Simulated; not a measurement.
An input:

```yaml
crystal:
  lattice:
    - [0.0, 2.9061929047, 2.9061929047]
    - [2.9061929047, 0.0, 2.9061929047]
    - [2.9061929047, 2.9061929047, 0.0]
  atoms:
    - { symbol: Pt, position: [0.125, 0.125, 0.125] }
    - { symbol: Pt, position: [0.875, 0.875, 0.875] }
hamiltonian:
  xc: blyp
  pseudopotentials:
    kind: paw
    paw:
      Pt: "pseudopotentials/Pt.paw"
basis:
  ecutwfc: 420
  fft_grid_basis: typed
kpoints:
  mp_grid: { grid: [10, 10, 10], shift: [0, 0, 0] }
magnetization:
  spin_polarized: false
scf:
  occupations: { method: fermi_dirac, width: 0.1 }
  lower_state_search: "off"
output:
  stress: true
```

and its output:

```
Engine: dft, aarch64-unknown-linux-gnu
Pseudopotentials: kind: paw
Pseudopotential: Pt, paw, valence charge 18, recommended cutoff 420 eV (normal) 
Functional definition: BLYP
  parameter beta = 0.0042
  parameter a = 0.04918
  parameter b = 0.132
  parameter c = 0.2533
  parameter d = 0.349
  exchange = b88_x(beta = beta)
  correlation = lyp_c(a = a, b = b, c = c, d = d)
Crystal: 2 atoms, lattice volume = 49.091 Å³
Basis set: ecut = 420 eV, 941 PW (Γ), exchange–correlation on 60×60×60 points (8 copies of the dense FFT grid, shifted against one another)
Bands: 22, of which v1, the nominal top of the filled ones, is band 18 counted from 1 (17 counted from 0)
Symmetry: 48 space group operations
Space group: Fd-3m (ITA 227), of the structure as read, at distance tolerance 3.7e-5 Å
k-points: 47 of 1000
Non-local potential: Pt, projectors of the file, l = 0: 3, l = 1: 2, l = 2: 2, l = 3: 1
PAW form: soft (Blöchl's): semilocal exchange-correlation on the pseudo side does not see the compensation charge
PAW frozen core: Pt, regenerated for the run's functional, and the local potential with it (the file was generated under x = pbe(κ = 0.804, μ = 0.2195149727645171), c = pbe(β = 0.06672455060314922))
PAW one-centre angular grid: Pt, 590 points (default); XC on 64 Gauss nodes
Initial density: superposition of atomic densities (neutral atoms: chi_scale 0, normalization atom), corrected by the library's trained network
Initial wavefunctions: pseudopotential atomic-orbital guess
Functional: x = b88, c = lyp
SCF iter   1: F=—  HF=-25096.886459 eV  |F-HF|=—  |Δ(HF+E_count)|=         —  Δρ=5.78e-3  dr2=9.88e-3  ethr=1.77e-3  ⟨swp⟩=5.5  Hψ=4305  notcnv=0
SCF iter   2: F=—  HF=-25096.887582 eV  |F-HF|=—  |Δ(HF+E_count)|=   1.12e-3  Δρ=1.35e-3  dr2=5.94e-4  ethr=2.74e-5  ⟨swp⟩=2.3  Hψ=1798  notcnv=0
SCF iter   3: F=—  HF=-25096.887549 eV  |F-HF|=—  |Δ(HF+E_count)|=   3.24e-5  Δρ=7.32e-4  dr2=2.71e-4  ethr=1.65e-6  ⟨swp⟩=2.4  Hψ=1890  notcnv=0
SCF iter   4: F=—  HF=-25096.887465 eV  |F-HF|=—  |Δ(HF+E_count)|=   8.38e-5  Δρ=6.33e-5  dr2=1.41e-6  ethr=7.53e-7  ⟨swp⟩=2.0  Hψ=1488  notcnv=0
SCF iter   5: F=—  HF=-25096.887483 eV  |F-HF|=—  |Δ(HF+E_count)|=   1.78e-5  Δρ=1.11e-5  dr2=4.32e-8  ethr=3.92e-9  ⟨swp⟩=2.0  Hψ=1730  notcnv=0
SCF iter   6: F=-25096.887483 eV  HF=-25096.887483 eV  |F-HF|=1.30e-9  |Δ(HF+E_count)|=   6.29e-8  Δρ=1.46e-6  dr2=7.18e-10  ethr=1.20e-10  ⟨swp⟩=2.0  Hψ=3661  notcnv=0
SCF 1 converged in 6 iterations: F = -25096.887483 eV  dr2 = 7.18e-10
SCF converged after 6 iterations
Free energy (F): -25096.887483 eV
Harris-Foulkes:  -25096.887483 eV  (|F-HF|=1.30e-9)
Internal energy: -25096.728150 eV  (E = F + TS)
E sigma→0 (E₀):  -25096.807816 eV
Entropy (-TS):   -0.159333 eV (-79.667 meV/atom)
Fermi energy:    12.705819 eV
--- Per-component energies (eV) ---
  E_band       = -626.979546
  E_kinetic    = 1273.214144
  E_local      = -4792.496782  (includes V_loc(G=0)·N_el)
  E_nonlocal   = 397.497495
  E_hartree    = 1831.273576
  E_xc         = -514.051494
  E_vxc        = -591.787591  (∫ρ·V_xc dr)
  E_paw        = -18968.569990  (= ΣΔE_a)
  E_vpaw       = -575.954651  (= ΣTr[D̂ρ^β])
  E_aug_tail   = 0.000375  (compensation charges beyond the density's cutoff)
  E_ewald      = -4323.874399
  E_core_change = 0.278925  (= ΣΔE_core)
  E_smearing   = -0.159333  (= −TS)
  E_closure    = 0.000000  (closes the sum)
  Σ components = -25096.887483   (vs F -25096.887483, Δ=0.00e0)
--- Stress (GPa, compression-positive) ---
        4.335987       0.000000      -0.000000
        0.000000       4.335987       0.000000
       -0.000000      -0.000000       4.335987
  P = ⅓ Tr σ = 4.3360 GPa (43.360 kbar)
```

Launched by

```sh
dft run input.yaml --threads 2 --pin off --max-ram 5120MiB --backend cpu --events-out ev --progress --plain --runs-dir out
```

On 2 threads of Arm Neoverse V1 (shared host) this took about 1.3 s of wall time and 2.3 s of CPU time.
